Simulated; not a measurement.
Theory: DFT PBE, scalar-relativistic, plane waves, PAW. All cells share a 420 eV cutoff and Γ-centred k meshes spaced at most about 0.3 Å⁻¹ (about 0.25 or finer for metals, 2π included). No spin polarisation.

All energies are static (0 K, no zero-point motion).

Compare these two cells of Al2BAs2, each relaxed at this level.

1. Space group P4mm (No. 99), tetragonal, a = 3.976 Å, c = 5.571 Å. Around Al lie 2 B at 2.13 Å, 1 As at 2.57 Å, 4 Al at 2.81 Å and 1 As at 3.00 Å; around B lie 4 Al at 2.13 Å and 4 As at 2.99 Å; As has 1 Al at 2.57 Å, 4 As at 2.81 Å, 2 B at 2.99 Å and 1 Al at 3.00 Å.

2. Space group I4/mmm (No. 139), tetragonal, a = 5.215 Å, c = 6.796 Å. Al has 1 B at 2.09 Å, 1 Al at 2.61 Å and 4 As at 2.64 Å; B is surrounded by 2 Al at 2.09 Å; As has 4 Al at 2.64 Å.

Question: Which would you expect to be lower, and how large is the difference?

Answer: Cell 1 is lower, by 268 meV/atom. Cell 1 has space group P4mm (No. 99), 17.6 Å³/atom and no gap on its mesh; cell 2 has space group I4/mmm (No. 139), 18.5 Å³/atom and no gap. Counting As or B atoms around Al (for each partner element, those within 1.25 times its shortest distance or 1.15 times the sum of covalent radii, where it is the nearest in units of that sum or under 1.3; a plus sign parts groups by distance over the sum of covalent radii), cell 1 has Al 3+1 and cell 2 has Al 5. The denser one is the lower, and pressure would at first widen the difference. Even the lower one lies +0.38 eV/atom against the reference forms of the elements (uncorrected), so neither is stable at this level. Both come from invented guesses. The lowest form computed isn't among them: it has space group P-3m1 (No. 164), 17.3 Å³/atom and lies 146 meV/atom below the best shown.

In P4mm, I4/mmm an odd number of electrons in the primitive cell allows no gap without spin; a larger cell or a magnetic state could open one. Cells relaxed within their symmetry can be saddle points. Some structure types and database cells were kept out of the candidates from the start, so a known form may be missing.
